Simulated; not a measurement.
Level of theory: DFT PBE, scalar-relativistic, plane waves, PAW. All cells share a 420 eV cutoff and Γ-centred k meshes spaced at most about 0.3 Å⁻¹ (about 0.25 or finer for metals, 2π included). No spin polarisation.

Temperature and zero-point effects are left out.

Task: Order these relaxed structures of Rb3Sc2N3 by energy, lowest first, with the energy over the lowest of them.
A.

```
Rb Sc N
1.0
     6.56332    0.00000    0.00000
    -3.28166    5.68400    0.00000
     0.00000    0.00000    8.44443
Rb Sc N
3 2 3
Cartesian
  0.0000 3.7893 6.6392
  3.2817 1.8947 1.8052
  0.0000 0.0000 4.2222
  0.0000 3.7893 3.5305
  3.2817 1.8947 4.9139
  3.2817 0.0000 4.2222
  -1.6408 2.8420 4.2222
  1.6408 2.8420 4.2222
```

B.

```
Rb Sc N
1.0
     7.08832    0.00000    0.00000
    -3.54416    6.13867    0.00000
     0.00000    0.00000    4.63147
Rb Sc N
3 2 3
Direct
  0.27566 0.00000 0.50000
  0.72434 0.72434 0.50000
  0.00000 0.27566 0.50000
  0.33333 0.66667 0.00000
  0.66667 0.33333 0.00000
  0.54330 0.00000 0.00000
  0.45670 0.45670 0.00000
  0.00000 0.54330 0.00000
```

Result: A (0 meV/atom), B (57 meV/atom). Forms: A P-3m1; B P-62m. Counting N atoms around Rb and Sc (those within 1.25 times the shortest such distance or 1.15 times the sum of covalent radii, 1.27 where that leaves under three; a plus sign parts nearer from farther groups; a slash parts the counts of unlike sites): A has Rb 3/6, Sc 3; B has Rb 2+4, Sc 3. Both come from invented guesses. The lowest form computed isn't among them: it has space group P-1 (No. 2), 33.4 Å³/atom and lies 0.30 eV/atom below the best shown.

Cells relaxed within their symmetry can be saddle points. Some candidate types were left out of the draw beforehand, so a known form may be missing.
